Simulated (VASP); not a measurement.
A run of VASP 6.6.1:

The input POSCAR:

```
H4CN2O
1.0
    5.5650000000      0.0000000000      0.0000000000
    0.0000000000      5.5650000000      0.0000000000
    0.0000000000      0.0000000000      4.6840000000
H C N O
8 2 4 2
Direct
    0.2602947135      0.7602947135      0.2839902709
    0.7602947135      0.7397052865      0.7160097291
    0.7397052865      0.2397052865      0.2839902709
    0.2397052865      0.2602947135      0.7160097291
    0.1441426722      0.6441426722      0.9622492632
    0.6441426722      0.8558573278      0.0377507368
    0.8558573278      0.3558573278      0.9622492632
    0.3558573278      0.1441426722      0.0377507368
    0.0000000000      0.5000000000      0.3295548648
    0.5000000000      0.0000000000      0.6704451352
    0.1463637615      0.6463637615      0.1798307929
    0.6463637615      0.8536362385      0.8201692071
    0.8536362385      0.3536362385      0.1798307929
    0.3536362385      0.1463637615      0.8201692071
    0.0000000000      0.5000000000      0.6013029083
    0.5000000000      0.0000000000      0.3986970917
```

INCAR.step1

```
PREC = Accurate
ENCUT = 520
ISMEAR = -1
SIGMA = 0.02
LREAL = Auto
LASPH = True
NELM = 100
NBANDS = 38
GGA = PE
ALGO = Normal
EDIFF = 1E-4
LWAVE = True
LCHARG = False
```

Contents of INCAR.step2:

```
PREC = Accurate
ENCUT = 520
EDIFF = 1E-8
ISMEAR = -1
SIGMA = 0.02
LREAL = Auto
LASPH = True
NELM = 100
ALGO = Normal
ISIF = 2
LWAVE = False
LCHARG = False
METAGGA = R2SCAN
LMIXTAU = True
LEFG = True
NBANDS = 38
ISTART = 1
```

File KPOINTS:

```
regular mesh
0
Gamma
  5 5 5
```

Potentials or basis: VASP PAW PBE potentials, release 64 (H, C, N, O).

Run with:

```console
$ cat potpaw_PBE.64/H/POTCAR potpaw_PBE.64/C/POTCAR potpaw_PBE.64/N/POTCAR potpaw_PBE.64/O/POTCAR > POTCAR
$ cp INCAR.step1 INCAR
$ mpirun -np 1 vasp_std > vasp.out
$ cp INCAR.step2 INCAR
$ mpirun -np 1 vasp_std > vasp.out
```

Hardware: 1 thread of Intel(R) Xeon(R) Platinum 8488C (Sapphire Rapids), on a shared host.

Q: How long does it take, and how much memory?

A: It took 5.8 min on 1 thread of Intel(R) Xeon(R) Platinum 8488C (Sapphire Rapids), with other jobs on the host, peak memory 0.28 GiB. Counts: scf iterations 15, k points 18.
